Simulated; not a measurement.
# Notes on LaH$_{2}$

```
La H
1.0
     0.00000    2.75438    2.75438
     2.75438    0.00000    2.75438
     2.75438    2.75438    0.00000
La H
1 2
Cartesian
  0.0000 0.0000 0.0000
  1.3772 1.3772 1.3772
  4.1316 4.1316 4.1316
```

Method: r2SCAN, no spin polarisation; PAW, plane waves to 500 eV, 11×11×11 Γ-centred mesh, fermi-dirac occupations (width 0.1 eV), atoms fixed.

(1) Which element gives electrons and which takes them?

(2) What is the formation energy?

(3) What happens at the Fermi level?

(4) Describe some of the short contacts.

(5) What does the stress say?

Origin: a known structure type with other elements, at an estimated volume, so it need not be a known compound. Caveats: f levels without a U or exact exchange are poorly placed.

## Answers

(1) Bader charges in e: La +1.54, H -0.77. In the mean La gives up most and H takes most.

(2) -0.71 eV an atom against the elements' usual phases (free molecules for gases, crystals otherwise, with no correction for O₂ or N₂), so it is bound against them; other compounds may still compete. Relaxing would lower it.

(3) It is a metal, with about 0.88 states/eV a cell as the mean within 0.25 eV of the Fermi level, mostly La d (83 %).

(4) La–H at 2.39 Å: least valence density 0.24 e/Å³ and ELF 0.23 there. H–H at 2.75 Å: least valence density 0.08 e/Å³ and ELF 0.06 there. These are pseudo-fields; inside the PAW spheres they differ from the all-electron ones.

(5) The pressure is 6.3 GPa (compression positive), so with the atoms held at these fractions the cell would first expand.

Time and hardware: the run behind this (3 atoms in its input) took 17 s of wall time on one thread of Arm Neoverse V1. Launch command: `dft run input.yaml --threads 1 --pin off --max-ram 2560MiB --backend cpu --events-out ev --progress --plain --runs-dir out`. The host was shared, and the program was a development build.
